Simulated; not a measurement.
The cell below belongs to a search over invented structures; it isn't taken from experiment.

Input and command of a plane-wave DFT calculation:

```yaml
crystal:
  lattice:
    - [3.9160332958, 0.0, 0.0]
    - [-1.9580166479, 3.3913843162, 0.0]
    - [0.0, 0.0, 4.9127074814]
  atoms:
    - { symbol: Al, position: [0.6666666667, 0.3333333333, 0.6821391773] }
    - { symbol: Al, position: [0.3333333333, 0.6666666667, 0.3178608227] }
    - { symbol: B, position: [0.0, 0.0, 0.5] }
    - { symbol: "N", position: [0.5, 0.0, 0.0] }
    - { symbol: "N", position: [0.5, 0.5, 0.0] }
    - { symbol: "N", position: [0.0, 0.5, 0.0] }
basis:
  ecutwfc: 420
kpoints:
  mp_grid: { grid: [12, 12, 8] }
hamiltonian:
  xc: pbe
scf:
  occupations: { method: gaussian, width: 0.1 }
output:
  forces: true
  stress: true
  eigenvalues: true
relax:
  adjacent_minimum: "off"
  f_tol: 0.01
  max_steps: 80
  cell: { stress_tol: 0.05 }
```

```bash
dft run input.yaml --threads 1 --pin off --max-ram 2560MiB --backend cpu --events-out ev --progress --plain --runs-dir out
```

Processor: Arm Neoverse V1, 1 thread, on a host shared with other jobs.

Question: Estimate time, memory and problem size.

Answer: About 80 s, peak memory 0.42 GiB. It solves 18 bands at 131 k points (after reduction by symmetry) with about 1253 plane waves (on the last cell), in 56 SCF iterations over 9 ionic steps.
